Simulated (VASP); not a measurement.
# AgCl: screened Coulomb integrals of an active space by constrained RPA

AgCl, molecule in box, 2 atoms in the cell. PBE, constrained RPA for the effective Coulomb interaction; PAW potentials Cl_GW, Ag_GW (PBE set).

Bond length: 2.057 Å, 0.90 times the bond of the free molecule (measured, or relaxed with PBE0-D4); Target states: HOMO-1 to LUMO; Empty bands asked for: 120; Cutoff of the response function (eV): 90.

## Input

INCAR.step1:
```
SYSTEM = AgCl
  ALGO = Normal
  EDIFF = 1E-7
  ENCUT = 350
  GGA = PE
  ISMEAR = -1
  LASPH = .True.
  LCHARG = .False.
  LWAVE = .True.
  NELM = 150
  PREC = Accurate
  SIGMA = 0.02
```

INCAR.step2, as INCAR.step1 but for:
```
- ALGO = Normal
- NELM = 150
+ ALGO = Exact
+ LOPTICS = .True.
+ NBANDS = 129
+ NELM = 1
```

INCAR.step3:
```
SYSTEM = AgCl
  ALGO = CRPA
  ENCUT = 350
  ENCUTGW = 90
  GGA = PE
  ISMEAR = -1
  LASPH = .True.
  LCHARG = .False.
  LOCALIZED_BASIS = BLOCH
  LWAVE = .False.
  NBANDS = 132
  NCRPA_BANDS = 8 9 10
  NTARGET_STATES = 8 9 10
  PREC = Accurate
  PRECFOCK = Fast
  SIGMA = 0.02
```

KPOINTS:
```
k-points
0
Gamma
  1 1 1
```

POSCAR:
```
AgCl
1.0
    7.2500000000      0.0000000000      0.0000000000
    0.0000000000      6.1300000000      0.0000000000
    0.0000000000      0.0000000000      6.3800000000
Cl Ag
1 1
Direct
    0.6207675900      0.4489877700      0.5689811900
    0.3792324100      0.5510122300      0.4310188100
```

Commands (each step's output is kept before the next begins):
```
cat potpaw_PBE.64/Cl_GW/POTCAR potpaw_PBE.64/Ag_GW/POTCAR > POTCAR
cp INCAR.step1 INCAR
mpirun -np 4 vasp_std > vasp.out
cp INCAR.step2 INCAR
mpirun -np 4 vasp_std > vasp.out
cp INCAR.step3 INCAR
mpirun -np 4 vasp_std > vasp.out
```

## Result

- Screened Coulomb integral, mean over all pairs of target states (eV): 6.57
- Bare Coulomb integral, mean over all pairs (eV): 9.28
- Screened exchange between different states, mean (eV): 0.24
- Bare exchange between different states, mean (eV): 0.30

Target levels:

| Band | Energy (eV) | Occupation |
|---|---|---|
| 8 | -5.03 | 1.00 |
| 9 | -5.02 | 1.00 |
| 10 | -2.48 | 0.00 |

Screened density-density integrals (eV):

| Band | 8 | 9 | 10 |
|---|---|---|---|
| 8 | 7.92 | 7.09 | 5.69 |
| 9 | 7.09 | 7.93 | 5.68 |
| 10 | 5.69 | 5.68 | 6.35 |

Screened exchange integrals (eV):

| Band | 8 | 9 | 10 |
|---|---|---|---|
| 8 | 7.92 | 0.42 | 0.15 |
| 9 | 0.42 | 7.93 | 0.15 |
| 10 | 0.15 | 0.15 | 6.35 |

Bare density-density integrals (eV):

| Band | 8 | 9 | 10 |
|---|---|---|---|
| 8 | 11.95 | 10.95 | 7.34 |
| 9 | 10.95 | 11.98 | 7.32 |
| 10 | 7.34 | 7.32 | 8.33 |

Limits: the molecule sits in a small periodic box, whose images bear on all the integrals, and no larger one was tried.

VASP 6.6.1 took 58 s on 4 cores (Intel Xeon Platinum 8488C (Sapphire Rapids)), a shared host.
